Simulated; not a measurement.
**Mo2N at a changed volume: Quadrupolar parameters**

The cell is a COD entry, relaxed with PBE at fixed cell and then changed (volume scaled by 0.94, ions relaxed).

Space group I4_1/amd:1 (No. 141); a = 4.1143, c = 7.8367 Å.

```csv
site,Wyckoff,site symmetry,x,y,z
Mo,8e,2mm.,0.0000,0.0000,0.2629
N,4a,-4m2,0.0000,0.0000,0.0000
```

One atom of each set is listed; the run and its k-mesh use a cell of 6 atoms with edges of 4.88, 4.88, 4.88 Å.

Computed with an electronic-structure code: DFT, PBE, plane waves and PAW, scalar-relativistic, 420 eV cutoff, Γ-centred 16×16×16 k-points, Fermi–Dirac smearing 0.05 eV.

Conventions: |V_zz| ≥ |V_yy| ≥ |V_xx|, η = (V_xx − V_yy)/V_zz, C_Q = eQV_zz/h.

Mo-97: I = 5/2, Q = 255.0 mb; 14N: I = 1, Q = 20.44 mb. Nuclear quadrupole moments: year-2017 set (Pyykkö).

**Question.** Which values are expected at the nuclei?

**Answer.** 

```tsv
site	atoms	first shell	V_xx, V_yy, V_zz (10²¹ V/m²)	η	C_Q (MHz)
Mo	4	3 N at 2.06 Å	-0.15, -4.23, 4.38	0.93	27.0
N	2	6 Mo at 2.06 Å	-0.80, -0.80, 1.61	0.00	0.795
```

An axis of threefold or higher order runs through N, so V_zz lies along it and η is zero.

The run finds no gap above 0.1 eV (a metal, or nearly one), so the gradients can move by 10 % or more with the k-mesh. Without spin–orbit coupling (the program notes it for Mo) the gradients can shift by some per cent, and by up to a factor of two, as the program warns. At this changed cell the PBE pressure is 34 GPa. Where η is near 1 the sign of V_zz means little.

The relaxation (3 steps) took 65 s of wall time (65 s of CPU time) and 1.1 GiB at its peak, on 1 thread of Intel Xeon 6975P-C (Granite Rapids) (x86_64; 16 cores open to the job, memory cap 3.0 GiB, no GPU), a shared host with a load of 0.6 a core.
